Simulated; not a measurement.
## Energy ranking of NbIn2S3 structures

Theory: DFT PBE, scalar-relativistic, plane waves, PAW. Settings: cutoff 420 eV, Γ-centred meshes spaced at most about 0.3 Å⁻¹, and about 0.25 Å⁻¹ or finer for metals (2π included), Gaussian smearing. Spin is collinear in cells that carry moments; the others ran without spin or lost their moments.

The zero of energy is the elements' standard structures at the same level; no fitted shifts are applied.

All energies are static (0 K, no zero-point motion). Only the structures computed here compete, so a lower one can exist. Weakly bound directions are ill-defined at this level, which has no dispersion term (P-3m1, P-4m2), and this can change margins and order among such cells. In P-3m1, P-4m2, P4mm an odd number of electrons in the primitive cell allows no gap without spin; a larger cell or a magnetic state could open one. A magnetic state wasn't ruled out in cells without spin, among them P-3m1, P-4m2, P4mm. The reference form of S is held partly by dispersion forces, which this level lacks. Another magnetic order may lie lower.

Invented guesses were relaxed alike, and ends that match in structure, energy and magnetic state were merged. ΔE counts from the first row. Coordination counts S atoms around In and Nb (those within 1.25 times the shortest such distance or 1.15 times the sum of covalent radii; a plus sign parts nearer from farther groups; the shortest distance is added where it is long for a bond; a slash parts the counts of unlike sites). The ends were matched against large subsets of the Crystallography Open Database and the Materials Project, so a missing match doesn't prove that a structure is unreported.

```
#           reached from  type and space group  atoms  Å³/atom                        coordination  ΔE (meV/atom)  gap on mesh (eV)           moments  in databases
1  Li3PrBi2 type (P-3m1)       P-3m1 (No. 164)      6     23.9                          Nb 6, In 3              0              0.00              none      no match
2  Hf2SiAs3 type (P-4m2)       P-4m2 (No. 115)      6     21.4                        Nb 4, In 4+2            403              0.00              none      no match
3    Zr2As3S type (P4mm)         P4mm (No. 99)      6     20.7  Nb 4, In 5 from 3.1 Å/8 from 3.3 Å            568              0.00              none      no match
4   NaSn2Pd3 type (P6mm)        P6mm (No. 183)      6     23.8               Nb 6, In 6 from 3.4 Å            893              0.00  parallel, 1.4 μB      no match
5  PrB2Ru3 type (P6/mmm)      P6/mmm (No. 191)      6     24.2              Nb 12 from 3.9 Å, In 6           1120              0.00  parallel, 2.8 μB      no match
```

The lowest: Space group P-3m1 (No. 164), trigonal, a = 3.511 Å, c = 13.426 Å. Around Nb lie 6 S at 2.52 Å; In is surrounded by 3 S at 2.76 Å; S on a site of symmetry 3m is surrounded by 3 Nb at 2.52 Å; S on a site of symmetry -3m has 6 In at 2.76 Å and 6 S at 3.51 Å. Its energy over the elements is −0.60 eV/atom. It lies below the elements, which doesn't yet make it stable against other compounds or structures. An observed structure of this formula, if there is one, may be missing.

```xyz
6
Lattice="3.5109 0.0000 0.0000 -1.7555 3.0406 0.0000 0.0000 0.0000 13.4263" Properties=species:S:1:pos:R:3 pbc="T T T"
Nb    0.0000    0.0000    0.0000
In    0.0000    2.0270    4.8329
In    1.7555    1.0135    8.5934
S     0.0000    2.0270   11.9374
S     1.7555    1.0135    1.4889
S     0.0000    0.0000    6.7132
```

The second: Space group P-4m2 (No. 115), tetragonal, a = 3.531 Å, c = 10.285 Å. Nb has 4 S at 2.50 Å and 4 In at 3.29 Å; around In lie 4 S at 2.66 Å, 2 Nb at 3.29 Å and 2 S at 3.29 Å; around S on a site of symmetry 2mm lie 4 In at 2.66 Å; around S on a site of symmetry -4m2 lie 4 Nb at 2.50 Å. Counting S atoms around In and Nb, the first has Nb 6, In 3 and the second has Nb 4, In 4+2. Cells relaxed within their symmetry can be saddle points. Some structure types and database cells were kept out of the candidates from the start, so a known form may be missing.
